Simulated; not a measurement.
KAlH4 with one atom moved — ²⁷Al NMR of the central transition

Cell: a Materials Project structure (computed, not necessarily an observed phase), relaxed with PBE at fixed cell and then changed (atom 10 (H) moved by 0.05 Å).

```
CELL_PARAMETERS angstrom
8.76807 0.00000 0.00000
0.00000 5.72013 0.00000
0.00000 0.00000 7.27133
ATOMIC_POSITIONS crystal
K 0.82420 0.75000 0.83519
K 0.17580 0.25000 0.16481
K 0.67580 0.25000 0.33519
K 0.32420 0.75000 0.66481
Al 0.57025 0.25000 0.82056
Al 0.42975 0.75000 0.17944
Al 0.92975 0.75000 0.32056
Al 0.07025 0.25000 0.67944
H 0.92014 0.97990 0.18765
H 0.07439 0.48193 0.81348
H 0.57986 0.02010 0.68765
H 0.42014 0.52010 0.31235
H 0.07986 0.02010 0.81235
H 0.92014 0.52010 0.18765
H 0.42014 0.97990 0.31235
H 0.57986 0.47990 0.68765
H 0.71783 0.25000 0.95696
H 0.28217 0.75000 0.04304
H 0.78217 0.75000 0.45696
H 0.21783 0.25000 0.54304
H 0.08995 0.75000 0.43331
H 0.91005 0.25000 0.56669
H 0.41005 0.25000 0.93331
H 0.58995 0.75000 0.06669
```

Sites (sets of like atoms) are named by element and the number of their first atom in this list.

Computed with an electronic-structure code: DFT, PBE, plane waves and PAW, scalar-relativistic, 420 eV cutoff, Γ-centred 3×5×4 k-points, Fermi–Dirac smearing 0.02 eV.

²⁷Al has I = 5/2 and Q = 146.6 mb (Pyykkö 2018); at 18.8 T its Larmor frequency is ν₀ = 208.7 MHz. Only the quadrupole interaction is simulated: positions count from each site's isotropic chemical shift, and J coupling is left out, as are shift anisotropy and dipolar coupling, which fast spinning averages.

(1) What does the ²⁷Al spectrum (fast magic-angle spinning) show for each site?

## Answers

(1) 

| site | first shell | C_Q (MHz) | η | P_Q (MHz) | δ_QIS (ppm) | breadth (kHz) |
| --- | --- | --- | --- | --- | --- | --- |
| Al5 | 4 H at 1.63 Å | -1.32 | 0.66 | 1.42 | -0.276 | 0.133 |
| Al6 | 4 H at 1.63 Å | -1.34 | 0.66 | 1.44 | -0.285 | 0.137 |
| Al7 | 4 H at 1.63 Å | -1.31 | 0.66 | 1.40 | -0.268 | 0.129 |
| Al8 | 4 H at 1.63–1.65 Å | -1.65 | 0.84 | 1.84 | -0.465 | 0.219 |

δ_QIS = −(ν_Q²/30ν₀²)[I(I+1) − 3/4](1 + η²/3) × 10⁶ ppm with ν_Q = 3|C_Q|/[2I(2I−1)]; it falls as 1/B₀² in ppm, and the breadth as 1/B₀ in kHz.

Timing: the run behind this (24 atoms in its input) took 88 s of wall time on one thread of Arm Neoverse V1, with a peak memory of 0.76 GiB. Launch command: `dft run input.yaml --threads 1 --pin off --max-ram 3072MiB --backend cpu --events-out ev --progress --plain --runs-dir out`. The host was shared with other jobs. The program was a development build.
